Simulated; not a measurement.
# Rocksalt alloy of MgO and CaO (24 of 32 Mg sites exchanged), 64 atoms

PAW, plane waves. PBEsol relaxation of volume and atoms (shape held) at the single k point (½, ½, ½); single points on the relaxed atoms at the Γ point alone, onto which points of the small cell's zone fold. Arrangement: random. No spin–orbit coupling unless named.

Relaxed structure:

```
O Ca Mg
1.0
     9.28172    0.00000    0.00000
     0.00000    9.28172    0.00000
     0.00000    0.00000    9.28172
O Ca Mg
32 24 8
Direct
  0.24889 0.99827 0.99030
  0.24155 0.98979 0.51070
  0.25683 0.50110 0.99923
  0.25739 0.50983 0.50192
  0.75152 0.00008 0.99903
  0.75726 0.99829 0.50170
  0.74844 0.50047 0.99919
  0.74024 0.50138 0.50253
  0.00010 0.26169 0.00013
  0.00140 0.24558 0.50046
  0.00114 0.73862 0.00017
  0.00980 0.75597 0.50054
  0.50050 0.26406 0.00014
  0.49865 0.26225 0.50047
  0.49955 0.73660 0.00017
  0.49040 0.73869 0.50060
  0.00042 0.99981 0.25829
  0.00857 0.99964 0.74140
  0.98717 0.50031 0.24139
  0.98912 0.50026 0.75928
  0.50039 0.99999 0.25165
  0.49299 0.99984 0.74887
  0.51335 0.50042 0.24755
  0.51180 0.50038 0.75292
  0.25021 0.25057 0.25162
  0.25014 0.24316 0.74887
  0.25020 0.74977 0.26006
  0.25019 0.75768 0.74051
  0.75019 0.26216 0.25053
  0.75020 0.26001 0.75016
  0.75024 0.73842 0.25154
  0.75027 0.74041 0.74928
  0.00251 0.00003 0.99772
  0.99674 0.50215 0.50060
  0.49800 0.00012 0.99801
  0.49525 0.99710 0.50249
  0.25050 0.25335 0.99835
  0.24987 0.24943 0.50226
  0.25054 0.74672 0.99813
  0.74985 0.25764 0.00006
  0.74966 0.25482 0.50054
  0.74982 0.74294 0.00015
  0.74957 0.74570 0.50059
  0.24813 0.99791 0.25528
  0.25345 0.50198 0.25010
  0.25333 0.50219 0.75076
  0.75226 0.00006 0.25285
  0.75257 0.00005 0.74793
  0.99827 0.25294 0.25033
  0.00014 0.25129 0.75009
  0.00007 0.74740 0.25187
  0.00167 0.74882 0.74872
  0.50228 0.25663 0.25037
  0.50053 0.25460 0.75025
  0.50050 0.74389 0.25206
  0.49902 0.74577 0.74872
  0.00680 0.99511 0.50422
  0.98915 0.50025 0.99970
  0.50650 0.50034 0.99965
  0.50456 0.50259 0.50146
  0.24990 0.74985 0.50352
  0.24661 0.99586 0.74434
  0.74699 0.50045 0.24614
  0.74663 0.50033 0.75348
```

(1) What are the mean bond lengths by pair (pairs within 1.2 times the sum of covalent radii, less contacts 15 % beyond the pair's median; cation–cation pairs of compounds aside; long ionic contacts are cut short by that bound)?

(2) What gap lies between the top filled and the lowest empty level in the single points?

Answers

(1) Ca–O 2.344 ± 0.047 Å (standard deviation, 144 bonds); Mg–O 2.248 ± 0.052 Å (standard deviation, 47 bonds).

(2) HSE06 5.67 eV (3.5 min on 7 threads of Neoverse-V2); r²SCAN 4.51 eV (22 s on 7 threads of Neoverse-V2).
